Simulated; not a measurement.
Theory: DFT PBE, scalar-relativistic, plane waves, PAW. Cutoff 420 eV, Γ-centred meshes of about 0.25 Å⁻¹ or finer for metals and 0.3 Å⁻¹ for insulators (2π included), Gaussian smearing. No spin polarisation.

These are static total energies at zero pressure.

Compare these two cells of As₃Se₂, each relaxed at this level.

A.

```cif
data_structure
_symmetry_space_group_name_H-M 'C2/m'
_symmetry_Int_Tables_number 12
_cell_length_a 11.3072
_cell_length_b 3.5530
_cell_length_c 18.5640
_cell_angle_alpha 90.000
_cell_angle_beta 97.144
_cell_angle_gamma 90.000
_cell_volume 740.01
loop_
_atom_site_label
_atom_site_type_symbol
_atom_site_symmetry_multiplicity
_atom_site_Wyckoff_symbol
_atom_site_fract_x
_atom_site_fract_y
_atom_site_fract_z
_atom_site_occupancy
As1 As 4 i 0.59469 0.00000 0.87903 1
As2 As 4 i 0.78768 0.00000 0.96134 1
As3 As 4 i 0.89990 0.00000 0.46471 1
Se1 Se 4 i 0.64775 0.50000 0.79861 1
Se2 Se 4 i 0.95240 0.50000 0.38358 1
```

B.

```cif
data_structure
_symmetry_space_group_name_H-M 'P-3m1'
_symmetry_Int_Tables_number 164
_cell_length_a 3.6649
_cell_length_b 3.6649
_cell_length_c 10.5862
_cell_angle_alpha 90.000
_cell_angle_beta 90.000
_cell_angle_gamma 120.000
_cell_volume 123.14
loop_
_atom_site_label
_atom_site_type_symbol
_atom_site_symmetry_multiplicity
_atom_site_Wyckoff_symbol
_atom_site_fract_x
_atom_site_fract_y
_atom_site_fract_z
_atom_site_occupancy
As1 As 1 b 0.00000 0.00000 0.50000 1
As2 As 2 d 0.66667 0.33333 0.93538 1
Se1 Se 2 d 0.66667 0.33333 0.35010 1
```

Question: Which form is favoured at zero pressure, and by what margin per atom?

Answer: A is lower, by 41 meV/atom. A has space group C2/m (No. 12), 37.0 Å³/atom and a gap of 0.64 eV on its mesh; B has space group P-3m1 (No. 164), 24.6 Å³/atom and no gap. Counting Se atoms around As (those within 1.25 times the shortest such distance or 1.15 times the sum of covalent radii; a plus sign parts nearer from farther groups; the shortest distance is added where it is long for a bond; a slash parts the counts of unlike sites), A has As 2/2+1 from 3.7 Å and B has As 3+1 from 3.7 Å/6. A holds As–As chains (shortest 2.47 Å); B holds As–As nets (shortest 2.52 Å). Both come from trial cells of a structure search.

No dispersion correction is applied, so the spacing and binding between layers, chains or molecules are poorly described (C2/m, P-3m1), and this can change margins and order among such cells. Kohn–Sham gaps at this level usually fall short of measured ones. In P-3m1 an odd number of electrons in the primitive cell allows no gap without spin; a larger cell or a magnetic state could open one. Cells relaxed within their symmetry can be saddle points.

Run times: of two of the runs behind this (PBE cell relaxation; inputs of 5 to 10 atoms), the shorter took 85 s of wall time and the longer 6.9 min, on 1 to 4 threads of AMD EPYC (Zen 3). Launch command of the longer: `dft run input.yaml --threads 1 --pin off --max-ram 2560MiB --backend cpu --events-out ev --progress --plain --runs-dir out`. The hosts were shared, and the program was a development build.
